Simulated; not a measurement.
# Relaxation of InSb

Aim: in InSb, a structure type of another compound, with these elements put in, relax cell and atoms, then read levels, charges and fields where it ends.

All numbers below are computed with an electronic-structure code (DFT, r2SCAN, spin-orbit coupling, plane waves, PAW).

## Step 1: The structure

It takes space group Fm-3m (No. 225, cubic). The conventional cell has a = 6.062 Å, b = 6.062 Å, c = 6.062 Å, α = 90.00°, β = 90.00°, γ = 90.00°. Around In (site symmetry m-3m) lie 6 Sb at 3.03 Å. Sb (site symmetry m-3m) is surrounded by 6 In at 3.03 Å.

As a file:

```
In Sb
1.0
     0.00000    3.03118    3.03118
     3.03118    0.00000    3.03118
     3.03118    3.03118    0.00000
In Sb
1 1
Cartesian
  0.0000 0.0000 0.0000
  3.0312 3.0312 3.0312
```

The first density is read from a saved solution for the starting cell.

## Step 2: Relaxing

Contents of input.yaml:

```yaml
crystal:
  lattice:
    - [0.0, 3.031183, 3.031183]
    - [3.031183, 0.0, 3.031183]
    - [3.031183, 3.031183, 0.0]
  atoms:
    - { symbol: In, position: [0.0, 0.0, 0.0] }
    - { symbol: Sb, position: [0.5, 0.5, 0.5] }
  symmetry: { tolerance: 0.0003 }
kpoints:
  mp_grid: { grid: [7, 7, 7], shift: [0, 0, 0] }
magnetization:
  noncollinear: true
  spin_orbit: true
scf:
  occupations: { method: methfessel_paxton, width: 0.0324 }
  lower_state_search: "off"
hamiltonian:
  pseudopotentials: { kind: paw_fr }
  xc: r2scan
basis:
  ecutwfc: 500
  fft_grid_basis: typed
relax:
  max_steps: 80
  cell: { p_target: 0.0 }
  f_tol: 0.03
output:
  forces: true
  stress: true
  eigenvalues: true
  bader: true
  populations: true
  elf: true
  write_potential: true
  volumetric_format: npy
  dos:
    e_range: [-12, 8]
    de: 0.05
    projected: { site_lists: { In: [In], Sb: [Sb] } }
    method: { smearing: { sigma: 0.1, scheme: gaussian } }
  write_density: true
checkpoint:
  read: saved_state
```

Run with:

```bash
$ dft run input.yaml --threads 2 --pin off --max-ram 3584MiB --backend cpu --events-out ev --progress --plain --runs-dir out
```

Standard output (excerpt; [...] marks lines left out):

```text
Warning: RAYON_NUM_THREADS=2 ignored (pool sized by the plan → 2); use --threads N
[...]
Pseudopotentials: kind: paw_fr
Pseudopotential: In, paw_fr, valence charge 13, recommended cutoff 500 eV (meta_gga), In.paw#standard-fr
Pseudopotential: Sb, paw_fr, valence charge 15, recommended cutoff 500 eV (meta_gga), Sb.paw#standard-fr
Functional definition: r2SCAN
[...]
non-collinear run that drives no moment, with spin-orbit: no starting moment large enough to seed its density (crystal.atoms[].spin), no starting occupations that ask for one, no magnetisation constraint and no magnetic field, so the semilocal B_xc is pinned to zero
Crystal: 2 atoms, lattice volume = 55.701 Å³
Basis set: ecut = 500 eV, 1411 PW (Γ), exchange–correlation on 128×128×128 points (64 copies of the dense FFT grid, shifted against one another)
Bands: 36, of which v1, the nominal top of the filled ones, is band 28 counted from 1 (27 counted from 0)
Symmetry: 48 space group operations + 48 with time reversal
Magnetic group: BNS 225.117 (UNI 1619), of the structure as read, at distance tolerance 1.1e-3 Å
k-points: 20 of 343
Projection manifold: j_resolved (fully-relativistic pseudo-atomic orbitals)
[...]
SCF iter   1: F=—  HF=-12090.667131 eV  |F-HF|=—  |Δ(HF+E_count)|=         —  Δρ=2.09e-3  dr2=4.79e-3  dr2_τ=3.57e-5  dr2_m=0.00e0 (ungated)  ethr=1.93e-5  |M|=0.00e0 ∫|m|=0.00e0 μB  |m|>n=0.0e0 m-floor=0.0e0 τ_xc=0.0e0  β_m=0.30  ⟨swp⟩=2.6  Hψ=2631  notcnv=0
[...]
relax step   1: F+E_penalty+E_count = -12090.66526244 eV  Δ(F+E_penalty+E_count) = +0.000e0 eV  max|allowed force component| = 4.746e-29 eV/Å  Δτ_max = 0.0000 Å  P = +0.641 GPa  Ω = 55.701 Å³  (6 SCF iters, dr2 threshold 1.00e-7 eV, accepted)
[...]
relax step   2: F+E_penalty+E_count = -12090.66600059 eV  Δ(F+E_penalty+E_count) = -7.381e-4 eV  max|allowed force component| = 3.800e-29 eV/Å  Δτ_max = 0.0000 Å  P = -0.316 GPa  Ω = 56.709 Å³  energy of the carried Pulay correction = -8.756e-5 eV  (11 SCF iters, dr2 threshold 2.00e-7 eV, accepted)
[...]
Projection manifold: j_resolved (fully-relativistic pseudo-atomic orbitals)
[...]
SCF iter   2: F=—  HF=-12090.666437 eV  |F-HF|=—  |Δ(HF+E_count)|=   7.83e-4  S|Δr|=    0.00e0  Δρ=1.42e-4  dr2=8.31e-6  dr2_τ=2.75e-8  dr2_m=0.00e0 (ungated)  ethr=4.11e-8  |M|=0.00e0 ∫|m|=0.00e0 μB  |m|>n=0.0e0 m-floor=0.0e0 τ_xc=0.0e0  β_m=0.30  ⟨swp⟩=2.9  Hψ=680  notcnv=0
```

## Step 3: The log goes on

Output, continued (excerpt; [...] marks lines left out):

```text
SCF iter   3: F=—  HF=-12090.666438 eV  |F-HF|=—  |Δ(HF+E_count)|=   1.02e-6  S|Δr|=    0.00e0  Δρ=1.11e-4  dr2=4.51e-6  dr2_τ=1.37e-8  dr2_m=0.00e0 (ungated)  ethr=2.97e-8  |M|=0.00e0 ∫|m|=0.00e0 μB  |m|>n=0.0e0 m-floor=0.0e0 τ_xc=0.0e0  β_m=0.21  ⟨swp⟩=1.0  Hψ=360  notcnv=0
[...]
relax step   3: F+E_penalty+E_count = -12090.66643992 eV  Δ(F+E_penalty+E_count) = -4.393e-4 eV  max|allowed force component| = 3.423e-29 eV/Å  Δτ_max = 0.0000 Å  P = -0.046 GPa  Ω = 56.372 Å³  energy of the carried Pulay correction = -5.846e-5 eV  (8 SCF iters, dr2 threshold 2.00e-7 eV, accepted)
[...]
relax step   4: F+E_penalty+E_count = -12090.66649809 eV  Δ(F+E_penalty+E_count) = -5.816e-5 eV  max|allowed force component| = 2.090e-29 eV/Å  Δτ_max = 0.0000 Å  P = -0.043 GPa  Ω = 56.372 Å³  stress off target by 4.33e-2 GPa  SCF on the basis re-selected at this cell (its energy is not [...]
--- Relaxed structure (3 steps of the walk, 3 accepted, 1 SCFs on fresh bases) ---
  F+E_penalty+E_count = -12090.66649809 eV   max|allowed force component| = 2.090e-29 eV/Å   (the final SCF, on the basis selected at the relaxed cell)
  cell:  # Å, volume = 56.3721 Å³
    - [-7.961518801399337e-37, 3.043300126836234, 3.043300126836234]
    - [3.043300126836234, -4.219604964741665e-35, 3.043300126836234]
    - [3.043300126836234, 3.043300126836234, -6.687675793175461e-35]
  atoms:
    - { symbol: In, position: [-2.4405579540911834e-36, 2.440557954041824e-36, 2.440557954073125e-36] }
    - { symbol: Sb, position: [0.5, 0.5, 0.5] }
--- Löwdin populations: 2 sites ---
  site symbol       q [e]
     0     In     13.0423
     1     Sb     14.9144
  spilling = 0.001546 (of n_electrons = 28.000000)
--- Bader charges: 2 sites ---
  site symbol  charge [e]  shift [e]  m_x [muB]  m_y [muB]  m_z [muB]
     0     In      0.4716     0.0000     0.0000     0.0000     0.0000
     1     Sb     -0.4716     0.0000     0.0000     0.0000     0.0000
  estimated error of the sums over rays = 5.2e-4 e
```

Run time: 96 s. Hardware: 2 threads of Arm Neoverse N1, shared host; peak memory 0.72 GiB.

Step by step:

| step | energy from step 1 (eV/cell) | largest force component (eV/Å) | pressure (GPa) | volume (Å³) |
| --- | --- | --- | --- | --- |
| 1 | 0.0000 | 0.0000 | 0.64 | 55.70 |
| 2 | -0.0007 | 0.0000 | -0.32 | 56.71 |
| 3 | -0.0012 | 0.0000 | -0.05 | 56.37 |
| 4 | -0.0012 | 0.0000 | -0.04 | 56.37 |

Step 1 is the start. Step 4 repeats the geometry before on a plane-wave basis chosen anew for that cell, so the energy can jump there without any move; the table keeps such jumps.

| input's cell | before | after | change |
| --- | --- | --- | --- |
| a (Å) | 4.287 | 4.304 | +0.4 % |
| b (Å) | 4.287 | 4.304 | +0.4 % |
| c (Å) | 4.287 | 4.304 | +0.4 % |
| volume (Å³/atom) | 27.85 | 28.19 | +1.2 % |

## Step 4: Total and projected density of states

Counts of states in windows (eV from the Fermi level; Gaussian smearing of 0.1 eV), total and projected:

```
from    to  total  In s  In p  Sb s  Sb p
-4.5  -4.0   0.13  0.03  0.03  0.01  0.06
-4.0  -3.5   0.50  0.10  0.12  0.05  0.23
-3.5  -3.0   0.20  0.02  0.07  0.01  0.10
-3.0  -2.5   0.70  0.05  0.23  0.02  0.40
-2.5  -2.0   0.38  0.03  0.11  0.02  0.22
-2.0  -1.5   0.72  0.04  0.22  0.02  0.44
-1.5  -1.0   0.57  0.03  0.14  0.02  0.38
-1.0  -0.5   0.69  0.07  0.16  0.03  0.41
-0.5   0.0   0.39  0.02  0.07  0.01  0.28
 0.0   0.5   0.57  0.06  0.09  0.02  0.39
 0.5   1.0   0.26  0.07  0.09  0.01  0.09
 1.0   1.5   0.46  0.13  0.16  0.02  0.13
 1.5   2.0   0.40  0.11  0.07  0.02  0.19
```

## Step 5: How the electrons are shared

Gathered by element (positive charge: electrons given up): Löwdin charges also hold the electrons that the projection spills.

| element | atoms | Bader charge (e) | Bader volume (Å³) | Löwdin charge (e) |
| --- | --- | --- | --- | --- |
| In | 1 | +0.47 | 23.2 | -0.04 |
| Sb | 1 | -0.47 | 33.1 | +0.09 |

Löwdin charges rest on a small set of atomic orbitals that misses 0.2 % of the electrons, so they need not add up to the cell's charge and can differ from Bader's even in sign.

## Step 6: Real-space fields

Maps in the plane spanned by b and c at height 0.500 along a (axes of the input's cell), one cell: b runs left to right (13 points from zero), c bottom to top (13 points), 60° apart. Inside the augmentation spheres the fields are the smooth ones.

Valence density. Values in e/Å³, 13 rows by 13 columns:
```
 0.07  0.09  0.11  0.13  0.13  0.12  0.10  0.08  0.07  0.06  0.06  0.06  0.06
 0.08  0.11  0.16  0.21  0.25  0.23  0.18  0.13  0.09  0.07  0.06  0.06  0.06
 0.08  0.13  0.21  0.34  0.48  0.52  0.42  0.27  0.17  0.10  0.07  0.06  0.06
 0.08  0.13  0.25  0.48  0.97  1.61  1.34  0.68  0.34  0.18  0.10  0.07  0.06
 0.07  0.12  0.23  0.52  1.61  5.61  7.57  3.22  0.85  0.34  0.17  0.09  0.07
 0.07  0.10  0.18  0.42  1.34  7.57 19.70 14.20  3.22  0.68  0.27  0.13  0.08
 0.07  0.08  0.13  0.27  0.68  3.22 14.20 19.70  7.57  1.34  0.42  0.18  0.10
 0.07  0.07  0.09  0.17  0.34  0.85  3.22  7.57  5.61  1.61  0.52  0.23  0.12
 0.08  0.06  0.07  0.10  0.18  0.34  0.68  1.34  1.61  0.97  0.48  0.25  0.13
 0.08  0.06  0.06  0.07  0.10  0.17  0.27  0.42  0.52  0.48  0.34  0.21  0.13
 0.08  0.06  0.06  0.06  0.07  0.09  0.13  0.18  0.23  0.25  0.21  0.16  0.11
 0.07  0.06  0.06  0.06  0.06  0.07  0.08  0.10  0.12  0.13  0.13  0.11  0.09
 0.07  0.07  0.08  0.08  0.08  0.07  0.07  0.07  0.07  0.08  0.08  0.08  0.07
```

ELF less spin currents. Ten even steps from '0' (0.00) to '9' (0.54):
```
2367875322222
3699999742222
4798777996322
4897545689622
2797400268942
2597500026973
2379620005795
2249862004797
4226986545798
4223699777897
3222247999996
2222223578763
1234422224432
```

Atoms within 0.2 Å of the plane, in fractions of b and c: Sb at (0.50, 0.50).

## Step 7: What came out

| quantity | value |
| --- | --- |
| moves | 2 |
| energy gained | 0.6 meV/atom |
| largest move | 0.00 Å |
| space group (0.01 Å), before / after | Fm-3m / Fm-3m |
| cell | a = 4.304 Å, b = 4.304 Å, c = 4.304 Å, α = 60.00°, β = 60.00°, γ = 60.00° |
| volume | 28.19 Å³/atom (+1.2 %) |
| pressure at the end | -0.04 GPa |
| formation energy (elements from separate runs) | -0.07 eV/atom |
| character | metal |
| density of states, mean within 0.25 eV of the Fermi level | 0.92 per eV per cell |
| Bader charges | In +0.47, Sb -0.47 e |
| moments | none |

What this shows: The volume grew by 1.2 %, and the atoms end where they began within the cell. With 48 symmetry operations imposed, the end may be a saddle point towards distortions that break them. The cell is metallic; within 0.25 eV of the Fermi level the density of states averages 0.92 per eV per cell, mostly Sb p (67 %) and In p (16 %). In loses most charge (+0.47 e on average) and Sb gains most (-0.47 e). Against the elements' reference phases (In body-centred tetragonal, Sb A7 rhombohedral; separate runs with the same functional) the formation energy is -0.07 eV per atom, a bound cell by that test.
